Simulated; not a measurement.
Equation of state of aluminium, hcp

Computed with an electronic-structure code, DFT, PBEsol, plane waves (420 eV) with PAW, scalar-relativistic. (PAW data from PBE, frozen cores regenerated.)

The cell is scaled uniformly from the relaxed one, with fractional coordinates and shape fixed. Energies are extrapolated to zero smearing, pressures are those at the given smearing. Magnetic state: spin not included.

| V (Å³/atom) | E − E₀ (meV/atom) | P (GPa) |
| --- | --- | --- |
| 14.345 | 72.4 | 13.44 |
| 14.997 | 29.6 | 7.97 |
| 15.649 | 6.7 | 3.57 |
| 16.301 | 0.0 | 0.03 |
| 16.953 | 6.2 | -2.82 |
| 17.605 | 22.8 | -5.10 |
| 18.257 | 47.8 | -6.92 |

Q: Fit a third-order Birch-Murnaghan equation.

A: V₀ = 16.29 Å³/atom, B₀ = 79 GPa, B₀′ = 4.4.

Time and hardware: 7 timed runs behind this (PBEsol equation of state; inputs of 2 atoms) needed 0.7 to 1.1 s of wall time each (median 0.83 s), on 2 threads (processor not recorded). The program was a development build.
